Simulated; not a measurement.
**Trial structures of Ca₂HfS₄**

Ca₂HfS₄ was placed in 6 structures, borrowed from other compounds or built from prototypes, and relaxed with PBEsol and then r2SCAN+rVV10, symmetry kept. Energies are static, from a final single point; gaps are the least over its mesh and special points. The cells were built from prototypes, so some may not be known phases; spin polarisation is off.

| start | ends in | volume (Å³/atom) | energy, r2SCAN+rVV10 (meV/atom) | gap, r2SCAN+rVV10 (eV) | shaken (PBEsol) |
| --- | --- | --- | --- | --- | --- |
| K2PdCl4 type (No. 123) | P4/mmm | 23.99 | 267 | metal | falls 485 meV |
| Zr2FeS4 type (No. 8) | Cm | 25.55 | 0 | 1.93 | falls 196 meV |
| Cu2HgI4 type (No. 121) | I-42m | 31.00 | 33 | 3.69 | returns (7 atoms) |
| Bi2PbSe4 type (No. 166) | R-3m | 24.48 | 132 | 0.66 | falls 128 meV |
| Al2ZnS4 type (No. 82) | I-4 | 30.94 | 69 | 3.55 | returns (7 atoms) |
| Li2WS4 type (No. 121) | I-42m | 25.20 | 17 | 2.21 | falls 90 meV |

Energies count from the lowest cell; the last column tells what a randomly displaced small cell does when relaxed without symmetry, which tests only the distortions that fit it.

Of the symmetric cells the lowest is the one started from Zr2FeS4 type (No. 8), which ends in Cm (No. 8), 17 meV an atom below the next (Li2WS4 type (No. 121)). With PBEsol alone and the shaken cells counted, the lowest of the cells computed is the shaken one from K2PdCl4 type (No. 123) (Cmmm), about 250 meV an atom below the lowest symmetric cell, that from Zr2FeS4 type (No. 8). Other structures, not tried here, could lie lower.

The cells shaken are PBEsol's, whose volumes can differ from those tabled by ten per cent. The falls are PBEsol's, in meV an atom on the shaken cell's own mesh; a cell that falls isn't a minimum, and its place in the table may change once it distorts.

The cells in order of energy (the first three):
- Zr2FeS4 type (No. 8): Cm, 25.55 Å³ an atom. Ca has 6 S at 2.68–3.16 Å; Ca has 5 S at 2.76–2.97 Å; Hf has 5 S at 2.38–2.57 Å; S has 1 Hf at 2.47 Å and 3 Ca at 2.73–2.81 Å; S has 1 Hf at 2.46 Å and 3 Ca at 2.68–2.76 Å; S has 1 Hf at 2.38 Å and 3 Ca at 2.77–2.97 Å; S has 2 Hf at 2.57 Å and 2 Ca at 3.16 Å.
- Li2WS4 type (No. 121): I-42m, 25.20 Å³ an atom. Ca has 4 S at 2.83 Å; Hf has 4 S at 2.39 Å; S has 1 Hf at 2.39 Å and 2 Ca at 2.83 Å.
- Cu2HgI4 type (No. 121): I-42m, 31.00 Å³ an atom. Around Ca lie 4 S at 2.71 Å; around Hf lie 4 S at 2.38 Å; around S lie 1 Hf at 2.38 Å and 2 Ca at 2.71 Å.

The lowest symmetric cell:
```yaml
crystal:
  lattice:
    - [7.08678, -1.96337, -1.02278]
    - [7.08678, 1.96337, -1.02278]
    - [-3.96511, 0.00000, 6.99997]
  atoms:
    - { symbol: Ca, position: [0.48165, 0.48165, 0.45012] }
    - { symbol: Ca, position: [0.08123, 0.08123, 0.12955] }
    - { symbol: Hf, position: [0.34118, 0.34118, 0.68844] }
    - { symbol: S, position: [0.55433, 0.55433, 0.85304] }
    - { symbol: S, position: [0.12866, 0.12866, 0.51736] }
    - { symbol: S, position: [0.39899, 0.39899, 0.03630] }
    - { symbol: S, position: [0.80993, 0.80993, 0.45353] }
```

Spin-orbit coupling is left out.

Wall-clock times with 7 atoms in the input: r2SCAN+rVV10 single point (6 runs), 13 to 65 s each; PBEsol relaxation (12 runs), 20 s to 6.5 min each; r2SCAN+rVV10 relaxation (6 runs), 46 s to 4 min each. They ran on 4 threads of Arm Neoverse V1 or Arm Neoverse V2. Launch command: `dft run input.yaml --threads 4 --pin off --max-ram 4608MiB --backend cpu --events-out ev --progress --plain --runs-dir out`. The times give a sense of scale, and aren't a controlled comparison. The hosts were shared, so the times are rough. The program was a development build.
